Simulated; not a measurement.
All numbers below come from DFT PBE, scalar-relativistic, plane waves, PAW. Settings: cutoff 420 eV, Γ-centred meshes spaced at most about 0.3 Å⁻¹, and about 0.25 Å⁻¹ or finer for metals (2π included), Gaussian smearing. No spin polarisation.

All energies are static (0 K, no zero-point motion).

Question: Order these relaxed structures of ZrC by energy, lowest first, with the energy over the lowest of them.
1.

```
Zr C
1.0
     3.89073    0.00000    0.00000
    -1.94537    3.36947    0.00000
     0.00000    0.00000    4.70722
Zr C
2 2
Direct
  0.66667 0.33333 0.75000
  0.33333 0.66667 0.25000
  0.66667 0.33333 0.25000
  0.33333 0.66667 0.75000
```

2.

```
Zr C
1.0
     3.26967    0.00000    0.00000
    -1.63484    2.83162    0.00000
     0.00000    0.00000    2.94002
Zr C
1 1
Direct
  0.00000 0.00000 0.00000
  0.66667 0.33333 0.50000
```

Answer: 1 (0 meV/atom), 2 (461 meV/atom). Forms: cell 1 P6_3/mmc; cell 2 tungsten carbide type, P-6m2. Counting C atoms around Zr (those within 1.25 times the shortest such distance or 1.15 times the sum of covalent radii, 1.27 where that leaves under three): cell 1 has Zr 5; cell 2 has Zr 6. Both come from invented guesses. The lowest form computed isn't among them: it has the rock salt type, space group Fm-3m (No. 225), 13.0 Å³/atom, is reached from a measured cell (COD) and lies 264 meV/atom below the best shown.

Cells relaxed within their symmetry can be saddle points. Some structure types and database cells were kept out of the candidates from the start, so a known form may be missing.
